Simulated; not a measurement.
**Stability checks on a candidate for NaCl**

The cell was found from a structure generator's guess, not taken from experiment.

Method: DFT PBE, scalar-relativistic, plane waves, PAW. Plane waves to 420 eV, a 6×6×4 mesh through Γ for the 4-atom cell and 0.02 eV Gaussian smearing; no spin polarisation.

```
CELL_PARAMETERS angstrom
4.78504 0.00000 0.00000
-2.39252 4.14396 0.00000
0.00000 0.00000 5.65650
ATOMIC_POSITIONS crystal
Na 0.33333 0.66667 0.75000
Na 0.66667 0.33333 0.25000
Cl 0.33333 0.66667 0.25000
Cl 0.66667 0.33333 0.75000
```

Formation energies are uncorrected and refer to the elements' standard structures at the same level (Cl₂ as a molecule).

Question: These tests were run: energy against the elements; phonons on a 2×2×1 q mesh. What do they show?

Answer:

| test | result |
| --- | --- |
| energy against the elements | −1.817 eV/atom |
| phonons on a 2×2×1 q mesh | no imaginary mode on the mesh |

It fails none of these tests. Whether a mixture of other phases lies lower isn't tested here.

The run for the phonons used a 6×6×4 k mesh.

Wall time of the runs, where recorded: PBE single point (4 atoms), 2.4 s; PBE cell relaxation (4 atoms), 35 s; PBE phonon run, 81 s. They ran on one thread of Intel Xeon 6975P-C (Granite Rapids). This isn't a like-for-like benchmark. The hosts were shared, and the program was a development build.
